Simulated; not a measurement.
All numbers below come from DFT PBE, scalar-relativistic, plane waves, PAW. Settings: cutoff 420 eV, Γ-centred meshes spaced at most about 0.3 Å⁻¹, and about 0.25 Å⁻¹ or finer for metals (2π included), Gaussian smearing. No spin polarisation in the final relaxations.

Energies over the elements count from the elements' standard structures at the same level, with no fitted energy shifts.

A relaxed structure of CrSi8Mo3 has 13.21 Å³/atom, −0.44 eV/atom against the elements, no gap on its mesh:

```
CELL_PARAMETERS angstrom
4.50940 0.00000 0.00000
0.00000 4.50940 0.00000
0.00000 0.00000 7.79764
ATOMIC_POSITIONS crystal
Cr 0.50000 0.50000 0.00000
Si 0.00000 0.00000 0.33425
Si 0.00000 0.50000 0.83847
Si 0.50000 0.00000 0.83847
Si 0.50000 0.50000 0.32970
Si 0.00000 0.00000 0.66575
Si 0.00000 0.50000 0.16153
Si 0.50000 0.00000 0.16153
Si 0.50000 0.50000 0.67030
Mo 0.00000 0.00000 0.00000
Mo 0.00000 0.50000 0.50000
Mo 0.50000 0.00000 0.50000
```

Question: Ti takes the place of Cr on the same sites, and the cell is relaxed. What changes?

Answer: TiSi8Mo3 has a = 4.551 Å, c = 7.948 Å: 13.72 Å³/atom, −0.47 eV/atom against the elements, no gap on its mesh. The volume per atom changes by +3.8 % and the formation energy by -0.02 eV/atom (from unrounded values). Covalent radii: Cr 1.39 Å, Ti 1.60 Å; electronegativities 1.66 and 1.54. The cell follows the size of the atom. Ti is surrounded by 10 Si at 2.63–2.64 Å and 4 Mo at 3.22 Å; Si on a site of symmetry 4mm has 5 Si at 2.61–2.65 Å, 5 Mo at 2.62–2.67 Å and 4 Si at 3.22 Å; around Si on a site of symmetry 2mm lie 2 Ti at 2.63 Å, 3 Mo at 2.63–2.65 Å, 5 Si at 2.63–2.65 Å and 4 Si at 3.22 Å; around Mo on a site of symmetry 4/mmm lie 10 Si at 2.63–2.67 Å and 4 Ti at 3.22 Å; 2 more sites not described.

```yaml
crystal:
  lattice:
    - [4.55097, 0.00000, 0.00000]
    - [0.00000, 4.55097, 0.00000]
    - [0.00000, 0.00000, 7.94830]
  atoms:
    - { symbol: Ti, position: [0.50000, 0.50000, 0.00000] }
    - { symbol: Si, position: [0.00000, 0.00000, 0.33583] }
    - { symbol: Si, position: [0.00000, 0.50000, 0.83398] }
    - { symbol: Si, position: [0.50000, 0.00000, 0.83398] }
    - { symbol: Si, position: [0.50000, 0.50000, 0.33264] }
    - { symbol: Si, position: [0.00000, 0.00000, 0.66417] }
    - { symbol: Si, position: [0.00000, 0.50000, 0.16602] }
    - { symbol: Si, position: [0.50000, 0.00000, 0.16602] }
    - { symbol: Si, position: [0.50000, 0.50000, 0.66736] }
    - { symbol: Mo, position: [0.00000, 0.00000, 0.00000] }
    - { symbol: Mo, position: [0.00000, 0.50000, 0.50000] }
    - { symbol: Mo, position: [0.50000, 0.00000, 0.50000] }
```

The two cells were relaxed from separate starts that ended on the same group and sites; neither need be the stable form of its compound. Trial moments died out on the coarse mesh in CrSi8Mo3 P4/mmm; another magnetic start might hold. Cells relaxed within their symmetry can be saddle points.

Wall times with 12 atoms in the input, where recorded: PBE single point, 45 s; PBE cell relaxation (2 runs), 2.9 to 5.2 min each. They ran on one thread of AMD EPYC (Zen 3) or Intel Xeon at 2.7 GHz. Launch command: `dft run input.yaml --threads 1 --pin off --max-ram 2560MiB --backend cpu --events-out ev --progress --plain --runs-dir out`. This isn't a like-for-like benchmark. The hosts were shared, and the program was a development build.
